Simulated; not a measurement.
Mg started in the widest void in zincblende ZnS, 65 atoms, charge +2

All numbers below come from an electronic-structure code, DFT, PBEsol, PAW, plane waves.

Command:

```sh
dft run in.yaml --threads 8 --pin off --max-ram 118750MiB --runs-dir r --events-out ev --progress --plain --backend cuda --devices 0, --max-vram 170GiB
```

The input less its lattice and atoms:

```yaml
crystal:
  symmetry: { detect: false }
kpoints:
  mp_grid: { grid: [1, 1, 1], shift: [0.25, 0.25, 0.25] }
hamiltonian:
  xc: pbesol
total_charge: 2
scf:
  occupations: { method: fermi_dirac, width: 0.01 }
relax:
  f_tol: 0.03
  max_steps: 80
  escape_saddle: false
  adjacent_minimum: "off"
output:
  forces: true
  eigenvalues: true
  populations: true
  charged_corrections: { epsilon: 8.3 }
```

Start:

```xyz
65
Lattice="10.7125 0.0000 0.0000 0.0000 10.7125 0.0000 0.0000 0.0000 10.7125" Properties=species:S:1:pos:R:3 pbc="T T T"
Zn   10.7043    0.0178   10.6971
Zn   10.7035    0.0090    5.3209
Zn    0.0232    5.3891    0.0348
Zn    0.0199    5.3163    5.3622
Zn    5.3499   10.6928   10.6957
Zn    5.3641   10.6895    5.3561
Zn    5.3767    5.3785    0.0004
Zn    5.3674    5.3435    5.3463
Zn    2.6842    2.7182    0.0185
Zn    2.6838    2.6510    5.3664
Zn    2.6929    8.0180   10.6955
Zn    2.6712    8.0651    5.3607
Zn    8.0635    2.6683    0.0075
Zn    8.0215    2.6886    5.3526
Zn    8.0137    8.0075   10.6976
Zn    8.0064    8.0280    5.3356
Zn    2.6666   10.6911    2.6396
Zn    2.6774   10.7078    8.0795
Zn    2.6770    5.3704    2.6876
Zn    2.6660    5.3623    8.0287
Zn    8.0459    0.0213    2.6959
Zn    8.0362   10.7057    8.0225
Zn    8.0443    5.3204    2.7225
Zn    8.0292    5.3133    8.0472
Zn    0.0328    2.6637    2.6696
Zn    0.0243    2.6962    8.0035
Zn    0.0188    8.0468    2.6765
Zn   10.7043    8.0214    8.0507
Zn    5.3401    2.6740    2.6898
Zn    5.3569    2.6838    8.0151
Zn    5.3455    8.0591    2.6465
Zn    5.3426    8.0169    8.0355
S     1.3453    1.3164    1.3421
S     1.3652    1.3286    6.6822
S     1.3632    6.6576    1.3769
S     1.3718    6.7106    6.6974
S     6.6961    1.3504    1.3300
S     6.6852    1.3347    6.6792
S     6.7093    6.6927    1.3145
S     6.7075    6.7200    6.6915
S     3.9988    4.0170    1.3206
S     4.0367    4.0190    6.6823
S     4.0478    9.3757    1.3572
S     4.0200    9.3453    6.6942
S     9.3901    4.0303    1.3714
S     9.3788    4.0044    6.6656
S     9.3773    9.3428    1.2974
S     9.3859    9.3907    6.6829
S     4.0266    1.3234    4.0371
S     3.9808    1.3459    9.3696
S     4.0278    6.6829    4.0030
S     4.0050    6.7088    9.3672
S     9.3835    1.3527    4.0124
S     9.3447    1.3349    9.3950
S     9.3483    6.7016    4.0487
S     9.3937    6.6838    9.3876
S     1.3847    4.0466    4.0587
S     1.3348    4.0508    9.3407
S     1.3467    9.3939    4.0368
S     1.3293    9.3855    9.3645
S     6.6870    3.9896    4.0243
S     6.6979    4.0296    9.3661
S     6.6734    9.3733    3.9735
S     6.6975    9.3955    9.3614
Mg    5.3464    5.3743    8.0558
```

Steps:

```csv
step,energy less the first (eV),largest force component (eV/Å)
start,0.000,1.793
1,-0.960,0.941
2,-1.327,0.088
3,-1.337,0.025
```

A structure on the way, about -0.96 eV from the start:

```xyz
65
Lattice="10.7125 0.0000 0.0000 0.0000 10.7125 0.0000 0.0000 0.0000 10.7125" Properties=species:S:1:pos:R:3 pbc="T T T"
Zn   10.7060    0.0133   10.7101
Zn   10.7023   10.7077    5.3253
Zn    0.0128    5.3895    0.0264
Zn    0.0119    5.3198    5.3447
Zn    5.3629   10.6993   10.7095
Zn    5.3613   10.7063    5.3431
Zn    5.3800    5.3717    0.0920
Zn    5.3570    5.3493    5.2677
Zn    2.6876    2.6938    0.0247
Zn    2.6371    2.6184    5.3241
Zn    2.6543    8.0634    0.0197
Zn    2.6605    8.0691    5.3523
Zn    8.1002    2.6247    0.0426
Zn    8.0355    2.6731    5.3380
Zn    8.0365    8.0328    0.0186
Zn    8.0582    8.0517    5.3135
Zn    2.6574   10.7017    2.6444
Zn    2.6712    0.0008    8.0686
Zn    2.6686    5.3751    2.6843
Zn    2.5794    5.3600    8.0318
Zn    8.0473    0.0159    2.6936
Zn    8.0504   10.7026    8.0323
Zn    8.0654    5.3322    2.7055
Zn    8.1167    5.3199    8.0531
Zn    0.0144    2.6555    2.6647
Zn    0.0218    2.6830    8.0113
Zn    0.0092    8.0564    2.6718
Zn   10.7057    8.0347    8.0433
Zn    5.3490    2.6641    2.6848
Zn    5.3595    2.5962    8.0139
Zn    5.3510    8.0721    2.6645
Zn    5.3440    8.1068    8.0326
S     1.3394    1.3291    1.3353
S     1.3421    1.3203    6.6902
S     1.3503    6.6828    1.3597
S     1.3348    6.7147    6.6754
S     6.6951    1.3427    1.3376
S     6.7123    1.3171    6.6727
S     6.7200    6.7101    1.3526
S     6.7145    6.7164    6.6883
S     3.9993    4.0070    1.3449
S     4.0153    4.0032    6.6743
S     4.0340    9.3812    1.3467
S     4.0062    9.3794    6.6783
S     9.3940    4.0273    1.3512
S     9.3855    3.9911    6.6645
S     9.3809    9.3707    1.3283
S     9.3806    9.3818    6.6917
S     4.0176    1.3268    4.0144
S     3.9947    1.3291    9.3828
S     4.0114    6.7107    3.9951
S     3.9989    6.7163    9.3843
S     9.3841    1.3384    4.0105
S     9.3742    1.3373    9.3728
S     9.3742    6.6959    4.0275
S     9.3912    6.7098    9.3917
S     1.3580    4.0268    4.0233
S     1.3209    4.0151    9.3778
S     1.3395    9.3853    4.0165
S     1.3291    9.3835    9.3670
S     6.7050    3.9938    4.0008
S     6.7112    4.0082    9.3800
S     6.6917    9.3763    3.9999
S     6.7129    9.3897    9.3815
Mg    5.3473    5.3652    8.0511
```

End:

```
Zn S Mg
1.0
    10.71254    0.00000    0.00000
     0.00000   10.71254    0.00000
     0.00000    0.00000   10.71254
Zn S Mg
32 32 1
Direct
  0.00052 0.00007 0.00064
  0.00033 0.00011 0.49910
  0.00058 0.50018 0.00138
  0.00037 0.50009 0.49854
  0.50045 0.00032 0.00119
  0.50022 0.00002 0.49846
  0.50072 0.49991 0.01675
  0.50030 0.50002 0.48328
  0.24887 0.24865 0.00138
  0.24208 0.24176 0.49171
  0.24240 0.75816 0.00824
  0.24887 0.75168 0.49848
  0.75910 0.24137 0.00883
  0.75180 0.24859 0.49851
  0.75214 0.75182 0.00169
  0.75857 0.75821 0.49195
  0.24952 0.00000 0.24986
  0.24891 0.00006 0.75005
  0.24896 0.49999 0.25012
  0.23367 0.50012 0.74997
  0.75120 0.99998 0.25025
  0.75169 0.00015 0.75007
  0.75170 0.50006 0.25018
  0.76712 0.49982 0.75046
  0.00044 0.24925 0.24982
  0.00035 0.24876 0.74988
  0.00038 0.75091 0.24997
  0.00047 0.75157 0.74995
  0.50019 0.24870 0.24980
  0.50026 0.23350 0.74972
  0.50041 0.75150 0.24996
  0.50062 0.76680 0.74982
  0.12479 0.12450 0.12505
  0.12437 0.12403 0.62538
  0.12445 0.62428 0.12561
  0.12270 0.62708 0.62238
  0.62459 0.12399 0.12561
  0.62731 0.12233 0.62235
  0.62771 0.62733 0.12730
  0.62727 0.62685 0.62245
  0.37280 0.37262 0.12713
  0.37247 0.37233 0.62207
  0.37598 0.87574 0.12551
  0.37287 0.87730 0.62252
  0.87597 0.37573 0.12556
  0.87756 0.37266 0.62244
  0.87571 0.87557 0.12529
  0.87597 0.87573 0.62547
  0.37569 0.12404 0.37387
  0.37282 0.12250 0.87690
  0.37282 0.62713 0.37228
  0.37289 0.62704 0.87687
  0.87558 0.12459 0.37432
  0.87592 0.12406 0.87420
  0.87591 0.62437 0.37398
  0.87779 0.62736 0.87726
  0.12434 0.37540 0.37395
  0.12266 0.37258 0.87688
  0.12472 0.87532 0.37437
  0.12448 0.87552 0.87425
  0.62727 0.37244 0.37227
  0.62733 0.37235 0.87696
  0.62459 0.87549 0.37408
  0.62764 0.87743 0.87721
  0.50014 0.49977 0.74992
```

The run converged.

Time: 4.1 s of wall time on one NVIDIA GB200 with 8 processor threads, on a host shared with other runs; peak host memory 1.9 GiB.

Question: How much energy did the relaxation gain, and which atom moved most?

Answer: 1.34 eV in 3 steps, from a start with small random displacements (neighbours that lie too close to an added atom are first pushed off); atom 32 (Zn) moved 0.20 Å, the median atom 0.04 Å (drift of the whole cell removed).

The one k point has no symmetry partners, which can distort the end along one axis.
